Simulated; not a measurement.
**Equation of state of ytterbium, fcc**

Method: DFT, r2SCAN, plane waves (500 eV) with PAW, scalar-relativistic. The PAW files were generated under PBE, with cores re-solved for the functional.

The cell is scaled uniformly from the relaxed one, with fractional coordinates and shape fixed. Energies are extrapolated to zero smearing, pressures are those at the given smearing. Magnetic state: non-magnetic.

```json
{"V (Å³/atom)": "30.961", "E − E₀ (meV/atom)": "37.5", "P (GPa)": "3.15"}
{"V (Å³/atom)": "32.369", "E − E₀ (meV/atom)": "15.3", "P (GPa)": "1.93"}
{"V (Å³/atom)": "33.776", "E − E₀ (meV/atom)": "3.2", "P (GPa)": "0.88"}
{"V (Å³/atom)": "35.183", "E − E₀ (meV/atom)": "0.0", "P (GPa)": "-0.01"}
{"V (Å³/atom)": "36.591", "E − E₀ (meV/atom)": "4.1", "P (GPa)": "-0.75"}
{"V (Å³/atom)": "37.998", "E − E₀ (meV/atom)": "14.3", "P (GPa)": "-1.37"}
{"V (Å³/atom)": "39.405", "E − E₀ (meV/atom)": "29.5", "P (GPa)": "-1.88"}
```

Q: Fit a third-order Birch-Murnaghan equation.

A: V₀ = 35.06 Å³/atom, B₀ = 21 GPa, B₀′ = 3.4.

Run times: 7 timed runs behind this (r2SCAN equation of state) needed 12 to 15 s of wall time each (median 14 s), on 4 threads (processor not recorded). The program was a development build.
